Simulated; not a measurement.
An ordered 4-atom cell of InGaP2 on the zincblende lattice (R3m), relaxed with r2SCAN: 3 runs in a PAW code, each a calculation of independent-particle optics. The symmetry is R3m (No. 160, trigonal); conventional cell a = 4.015 Å, c = 19.755 Å, 22.98 Å³ an atom. Ga is surrounded by 4 P at 2.35–2.43 Å; In is surrounded by 4 P at 2.50–2.55 Å; P is surrounded by 3 Ga at 2.43 Å and 1 In at 2.55 Å; P is surrounded by 1 Ga at 2.35 Å and 3 In at 2.50 Å. (Calculated; spin-unpolarised; the phase may be known or hypothetical.)

```xyz
4
Lattice="2.0074 1.1590 6.5849 -2.0074 1.1590 6.5849 0.0000 -2.3180 6.5849" Properties=species:S:1:pos:R:3 pbc="T T T"
Ga    2.0074    1.1590    6.5806
In    0.0000    0.0000    9.8659
P     0.0000    0.0000    7.3117
P     0.0000    0.0000   17.3976
```

On meshes this coarse, single peaks can be features of the mesh. No local fields, no excitons; the zone sum runs over the cells of the mesh, and ε∞ includes the bands left out of the spectrum. Up to four peaks are listed, those above 15 % of the tallest and inside the complete range; the four can differ from row to row.

```tsv
functional	k mesh	broadening (eV)	scissors (eV)	range (eV)	direct gap on the mesh before scissors (eV)	ε∞ xx	ε∞ yy	ε∞ zz	complete up to (eV)	tallest peaks of mean ε₂ (eV)
r2SCAN	6×6×6	0.1	0.00	0–12	1.08	9.83	9.83	9.93	12.0	2.85 3.65 4.60 6.00
PBE	6×6×6	0.1	0.83 (to HSE06)	0–12	0.68	9.57	9.57	9.65	12.0	3.35 4.10 5.10 6.50
```

Q: Estimate from these rows what the further settings give.
```tsv
functional	k mesh	broadening (eV)	scissors (eV)	range (eV)
PBE	6×6×6	0.1	0.00	0–12
```

A:
```tsv
functional	k mesh	broadening (eV)	scissors (eV)	range (eV)	direct gap on the mesh before scissors (eV)	ε∞ xx	ε∞ yy	ε∞ zz	complete up to (eV)	tallest peaks of mean ε₂ (eV)
PBE	6×6×6	0.1	0.00	0–12	0.68	11.54	11.54	11.59	12.0	2.50 3.25 4.25 5.65
```

The runs are scalar-relativistic, without spin-orbit coupling.

Timing: 3 timed runs behind this (inputs of 4 atoms) needed 15 to 24 s of wall time each, on 4 threads of Intel Xeon 6975P-C (Granite Rapids). Launch command: `dft run input.yaml --threads 4 --pin off --max-ram 3686MiB --backend cpu --events-out ev --progress --plain --runs-dir out`. The hosts were shared with other jobs. The program was a development build.
